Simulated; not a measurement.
Method: DFT PBE, scalar-relativistic, plane waves, PAW. All cells share a 420 eV cutoff and Γ-centred k meshes spaced about 0.3 Å⁻¹ or finer (0.25 for metals, 2π included). Collinear spin where magnetic atoms keep a moment.

All energies are static (0 K, no zero-point motion).

Two forms of ZnO5 were relaxed alike.

A. (no moments)

```xyz
6
Lattice="2.1931 -2.1932 0.0000 2.1931 2.1932 0.0000 -1.1718 0.0000 8.9205" Properties=species:S:1:pos:R:3 pbc="T T T"
Zn    2.1931    0.0000    0.0000
O     2.7038   -1.0975    3.8548
O     0.5106   -1.0975    5.0658
O     0.5106    1.0975    5.0658
O     2.7038    1.0975    3.8548
O     0.0000    0.0000    0.0000
```

B. (opposed moments up to 0.6 μB)

```xyz
6
Lattice="3.2996 0.0000 0.0000 -1.6498 2.8575 0.0000 0.0000 0.0000 12.4384" Properties=species:S:1:pos:R:3 pbc="T T T"
Zn    0.0000    0.0000    0.1748
O     1.6498    0.9525    3.5459
O     1.6498    0.9525    4.7648
O     0.0000    0.0000    7.6866
O     0.0000    0.0000    8.9051
O     0.0000    1.9050    0.1728
```

**Question.** Which is lower in energy, and by how much?

**Answer.** B is lower, by 260 meV/atom. A has space group C2/m (No. 12), 14.3 Å³/atom and no gap on its mesh; B has space group P3m1 (No. 156), 19.5 Å³/atom and a gap of 0.05 eV. Counting O atoms around Zn (those within 1.25 times the shortest such distance or 1.15 times the sum of covalent radii, 1.27 where that leaves under three), A has Zn 4 and B has Zn 3. A and B both hold O–O pairs. Their magnetic states differ too, which can make part of the margin. In A, Zn is surrounded by 4 O at 2.19 Å; O on a site of symmetry 1 is surrounded by 1 O at 1.21 Å; O on a site of symmetry 2/m has 4 Zn at 2.19 Å. In B, Zn has 3 O at 1.91 Å; around O on its first site lies 1 O at 1.22 Å; O on its second site has 1 O at 1.22 Å; 3 more sites not described. Both come from trial cells of a structure search.

Weakly bound directions are ill-defined at this level, which has no dispersion term (C2/m, P3m1), and this can change margins and order among such cells. The zero gap of C2/m may come from the functional, which often closes small gaps, or the cell may be a true semimetal. The magnetic state reached may not be the lowest. Small gaps are read on the mesh alone, and bands can cross between its points. B has imaginary phonons (to 62i cm⁻¹), so it is a saddle point at this level. A kick in its own cell came back all the same. Other cells relaxed within their symmetry can be saddle points. Some types were kept out of the candidates beforehand, so the set may lack a known form.

Wall times, where recorded: PBE cell relaxation (2 runs, 6 atoms), 19 s to 8.6 min each on one thread; PBE phonon run, 4.8 min on 3 threads. They ran on Intel Xeon Platinum 8488C (Sapphire Rapids). Launch command of the longest: `dft run input.yaml --threads 1 --pin off --max-ram 2560MiB --backend cpu --events-out ev --progress --plain --runs-dir out`. The times give a sense of scale, and aren't a controlled comparison. The hosts were shared with other jobs. The program was a development build.
